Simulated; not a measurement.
The calculation used DFT PBE, scalar-relativistic, plane waves, PAW. All cells share a 420 eV cutoff and Γ-centred k meshes spaced at most about 0.3 Å⁻¹ (about 0.25 or finer for metals, 2π included). No spin polarisation.

All energies are static (0 K, no zero-point motion).

Problem. Order these relaxed structures of La₂SbAs₃ by energy, lowest first, with the energy over the lowest of them.
A.

```
CELL_PARAMETERS angstrom
4.74212 0.00000 0.00000
-2.37106 4.10680 0.00000
0.00000 0.00000 8.50764
ATOMIC_POSITIONS crystal
La 0.33333 0.66667 0.21861
La 0.66667 0.33333 0.78139
Sb 0.00000 0.00000 0.00000
As 0.00000 0.00000 0.50000
As 0.66667 0.33333 0.42204
As 0.33333 0.66667 0.57796
```

B.

```
CELL_PARAMETERS angstrom
4.70899 0.00000 0.00000
-2.35450 4.07811 0.00000
0.00000 0.00000 8.20656
ATOMIC_POSITIONS crystal
La 0.33333 0.66667 0.76437
La 0.33333 0.66667 0.23563
Sb 0.66667 0.33333 0.50000
As 0.66667 0.33333 0.00000
As 0.00000 0.00000 0.50000
As 0.00000 0.00000 0.00000
```

C.

```
CELL_PARAMETERS angstrom
5.98212 0.00000 0.00000
-2.99106 5.18067 0.00000
0.00000 0.00000 5.16864
ATOMIC_POSITIONS crystal
La 0.33333 0.66667 0.00000
La 0.66667 0.33333 0.00000
Sb 0.00000 0.00000 0.00000
As 0.50000 0.00000 0.50000
As 0.50000 0.50000 0.50000
As 0.00000 0.50000 0.50000
```

D.

```
CELL_PARAMETERS angstrom
2.91918 1.68539 5.07908
-2.91918 1.68539 5.07908
0.00000 -3.37078 5.07908
ATOMIC_POSITIONS crystal
La 0.61549 0.61549 0.61549
La 0.38451 0.38451 0.38451
Sb 0.00000 0.00000 0.00000
As 0.00000 0.50000 0.00000
As 0.50000 0.00000 0.00000
As 0.00000 0.00000 0.50000
```

Solution. B (0 meV/atom), A (14 meV/atom), C (109 meV/atom), D (267 meV/atom). Forms: B P-6m2; A P-3m1; C P6/mmm; D R-3m. All come from invented guesses.

The k mesh leaves some 4 meV/atom of noise in the energy of each metallic cell. Spin–orbit coupling, which can matter for Sb, is left out. Cells relaxed within their symmetry can be saddle points. Some types were kept out of the candidates beforehand, so the set may lack a known form.
